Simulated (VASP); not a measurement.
# Settings for MoS₂: optical spectrum of independent particles

MoS₂, P6_3/mmc (no. 194), 6 atoms in the cell. LDA, independent-particle dielectric function; PAW potentials Mo_sv, S (LDA set). VASP 6.6.1.

Wanted: ε at zero frequency, electronic within 1 %; spectrum (imaginary part of ε) within 10 %.

POSCAR:
```
MoS2
1.0
    3.1690000000      0.0000000000      0.0000000000
   -1.5845000000      2.7444345046      0.0000000000
    0.0000000000      0.0000000000     12.3240000000
Mo S
2 4
Direct
    0.6666666667      0.3333333333      0.7500000000
    0.3333333333      0.6666666667      0.2500000000
    0.6666666667      0.3333333333      0.3770000000
    0.3333333333      0.6666666667      0.8770000000
    0.6666666667      0.3333333333      0.1230000000
    0.3333333333      0.6666666667      0.6230000000
```

The series start from Bands in all (NBANDS): 56; Plane-wave cutoff (eV): 290; Energy points: 2000; k mesh: 10 × 10 × 3; Precision mode: Accurate; Electronic algorithm: Normal. Each series keeps the choices made before it, and each single choice may use up half of a tolerance. Times cover all steps of a run.

## Bands in all (NBANDS)

| Bands in all (NBANDS) | ε at zero frequency, electronic | Spectrum (imaginary part of ε), largest deviation against the largest value | Time (s) |
|---|---|---|---|
| 35 | 12.88 | 29 % | 17 |
| 44 | 13.99 | 0.87 % | 18 |
| 56 | 14.23 | 0.92 % | 19 |
| 74 | 14.27 | 0.76 % | 22 |
| 98 | 14.29 | 0.66 % | 25 |
| 146 (reference) | 14.3 | 0 % | 32 |

Chosen: 56, the loosest value from which every tighter one stays within half of the tolerance.

## Plane-wave cutoff (eV)

| Plane-wave cutoff (eV) | ε at zero frequency, electronic | Spectrum (imaginary part of ε), largest deviation against the largest value | Time (s) |
|---|---|---|---|
| 160 | 13.97 | 9 % | 10 |
| 200 | 14.17 | 4.3 % | 10 |
| 240 | 14.19 | 2.3 % | 12 |
| 290 | 14.23 | 0.56 % | 19 |
| 360 (reference) | 14.25 | 0 % | 26 |

Chosen: 240.

## Energy points

| Energy points | ε at zero frequency, electronic | Spectrum (imaginary part of ε), largest deviation against the largest value | Time (s) |
|---|---|---|---|
| default | 14.19 | 1.2 % | 12 |
| 1500 | 14.19 | 0.88 % | 12 |
| 2000 | 14.19 | 0.14 % | 12 |
| 4000 (reference) | 14.19 | 0 % | 13 |

Chosen: default.

## k mesh

| k mesh | ε at zero frequency, electronic | Spectrum (imaginary part of ε), largest deviation against the largest value | Time (s) |
|---|---|---|---|
| 4 × 4 × 1 | 12.86 | 37 % | 8.4 |
| 6 × 6 × 2 | 14.53 | 30 % | 10 |
| 7 × 7 × 2 | 14.07 | 22 % | 10 |
| 10 × 10 × 3 | 14.19 | 8.2 % | 12 |
| 13 × 13 × 3 | 14.22 | 4.9 % | 15 |
| 16 × 16 × 4 | 14.22 | 3.1 % | 22 |
| 20 × 20 × 5 (reference) | 14.22 | 0 % | 29 |

Chosen: 13 × 13 × 3.

## Precision mode

| Precision mode | ε at zero frequency, electronic | Spectrum (imaginary part of ε), largest deviation against the largest value | Time (s) |
|---|---|---|---|
| Accurate | 14.22 | 0 % | 15 |
| Normal | 14.21 | 0.046 % | 11 |
| Single | 14.22 | 0.01 % | 14 |

Chosen: Accurate; no other choice that stays within half of the tolerance saves 30 % of the time.

## Electronic algorithm

| Electronic algorithm | ε at zero frequency, electronic | Spectrum (imaginary part of ε), largest deviation against the largest value | Time (s) |
|---|---|---|---|
| Normal | 14.22 | 0 % | 15 |
| Fast | 14.22 | 0.01 % | 16 |

Chosen: Normal.

## All choices together

| Input | ε at zero frequency, electronic | Spectrum (imaginary part of ε), largest deviation against the largest value |
|---|---|---|
| bands, energy points, smearing and complex shift left to the defaults, ground-state mesh (naive) | 10.5 | 32 % |
| chosen settings | 14.22 | 5 % |
| reference settings throughout | 14.34 | 0 % |

The tolerance is met.

## The input

INCAR.step1:
```
SYSTEM = MoS2
PREC = Accurate
ENCUT = 240
ISMEAR = 0
SIGMA = 0.02
EDIFF = 1E-7
LASPH = .True.
KPAR = 4
LWAVE = .False.
LCHARG = .True.
GGA = CA
```

INCAR.step2:
```
SYSTEM = MoS2
PREC = Accurate
ENCUT = 240
ISMEAR = 0
SIGMA = 0.05
EDIFF = 1E-6
LASPH = .True.
KPAR = 4
LWAVE = .False.
LCHARG = .False.
ICHARG = 11
LOPTICS = .True.
NBANDS = 56
CSHIFT = 0.1
ALGO = Normal
GGA = CA
```

KPOINTS.step1:
```
k-points
0
Gamma
  10 10 3
```

KPOINTS.step2:
```
Automatic mesh
0
Gamma
  13 13 3
  0 0 0
```

Commands (each step's output is kept before the next begins):
```
cat potpaw_LDA.64/Mo_sv/POTCAR potpaw_LDA.64/S/POTCAR > POTCAR
cp INCAR.step1 INCAR
cp KPOINTS.step1 KPOINTS
mpirun -np 4 vasp_std > vasp.out
cp INCAR.step2 INCAR
cp KPOINTS.step2 KPOINTS
mpirun -np 4 vasp_std > vasp.out
```

Limits: The pull between electron and hole is left out; the onset follows the functional's gap, which semilocal functionals usually make too small; ε and the spectrum are means over the tensor's diagonal, which can differ by direction here; spectra are compared up to 12 eV.

The chosen input took VASP 6.6.1 15 s on 4 cores (Intel Xeon Platinum 8259CL @ 2.50GHz (Skylake/Cascade Lake)), a shared host.

## An input that fails: one empty band

It runs to its end, but against the unchanged starting input it is off by 70 % in the ε at zero frequency, electronic, 74 % in the spectrum (imaginary part of ε).

Changes against the starting input:
```
(step 2)
- NBANDS = 56
+ NBANDS = 27
```
